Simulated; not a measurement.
BaY3Si: competing structures

Level of theory: DFT PBE, scalar-relativistic, plane waves, PAW. All cells share a 420 eV cutoff and Γ-centred k meshes spaced at most about 0.3 Å⁻¹ (about 0.25 or finer for metals, 2π included). No spin polarisation.

The zero of energy is the elements' standard structures at the same level; no fitted shifts are applied.

Temperature and zero-point effects are left out. The comparison covers the computed candidates alone.

Invented guesses were relaxed alike, and ends that match in structure were merged. ΔE counts from the first row. Coordination counts Ba or Y atoms around Si (for each partner element, those within 1.25 times its shortest distance or 1.15 times the sum of covalent radii, where it is the nearest in units of that sum or under 1.3; the shortest distance is added where it is long for a bond). The ends were matched against large subsets of the Crystallography Open Database and the Materials Project, so a missing match doesn't prove that a structure is unreported.

| # | reached from | type and space group | atoms | Å³/atom | coordination | ΔE (meV/atom) | gap on mesh (eV) | in databases |
| --- | --- | --- | --- | --- | --- | --- | --- | --- |
| 1 | a relaxed cell, shaken at random and relaxed again | Pmma (No. 51) | 10 | 35.1 | Si 6 | 0 | 0.00 | no match |
| 2 | random cell | antiperovskite, Pm-3m (No. 221) | 5 | 35.6 | Si 6 | 14 | 0.00 | no match |
| 3 | random cell | P6/mmm (No. 191) | 10 | 39.1 | Si 6 | 710 | 0.00 | no match |
| 4 | random cell | P-6m2 (No. 187) | 5 | 34.3 | Si 6 | 1015 | 0.00 | no match |
| 5 | Ca3GeN type (Pm-3m) | antiperovskite, Pm-3m (No. 221) | 5 | 34.0 | Si 12 from 3.9 Å | 1410 | 0.00 | no match |

The lowest: Space group Pmma (No. 51), orthorhombic, a = 10.993 Å, b = 5.456 Å, c = 5.852 Å. Ba is surrounded by 12 Y at 3.93–4.02 Å and 4 Si at 4.42 Å; Y on a site of symmetry mm2 is surrounded by 1 Si at 2.82 Å, 1 Si at 3.03 Å, 4 Y at 3.54–3.55 Å and 4 Ba at 3.93 Å; Y on a site of symmetry 2/m is surrounded by 2 Si at 2.86 Å, 2 Y at 3.55 Å, 4 Y at 3.87 Å and 4 Ba at 4.00 Å; around Y on a second site of symmetry mm2 lie 2 Si at 2.84 Å, 2 Y at 3.54 Å, 4 Y at 3.87 Å and 4 Ba at 4.00–4.02 Å; Si is surrounded by 5 Y at 2.82–2.86 Å, 1 Y at 3.03 Å and 4 Ba at 4.42 Å. Its energy over the elements is −0.08 eV/atom. Whether it is stable depends on the other phases of the system, which aren't compared here. An observed structure of this formula, if there is one, may be missing.

Space group Pmma (No. 51). a = 10.993 Å, b = 5.456 Å, c = 5.852 Å, α = 90.00°, β = 90.00°, γ = 90.00°
| atom | site | symmetry | x | y | z |
| --- | --- | --- | --- | --- | --- |
| Ba | 2a | .2/m. | 0.5000 | 0.0000 | 0.0000 |
| Y | 2f | mm2 | 0.2500 | 0.5000 | 0.8829 |
| Y | 2d | .2/m. | 0.5000 | 0.5000 | 0.5000 |
| Y | 2e | mm2 | 0.2500 | 0.0000 | 0.4978 |
| Si | 2f | mm2 | 0.2500 | 0.5000 | 0.3644 |

The second: Space group Pm-3m (No. 221), cubic, a = 5.623 Å. Ba is surrounded by 12 Y at 3.98 Å; Y is surrounded by 2 Si at 2.81 Å, 4 Ba at 3.98 Å and 8 Y at 3.98 Å; Si is surrounded by 6 Y at 2.81 Å. Counting Ba or Y atoms around Si, the first and the second both have Si 6. Shaken at random and relaxed again, row 2 falls into row 1, 14 meV/atom lower, so it is a saddle point or a shallow minimum. Cells without such a test can be saddle points. Some types were kept out of the candidates beforehand, so the set may lack a known form.
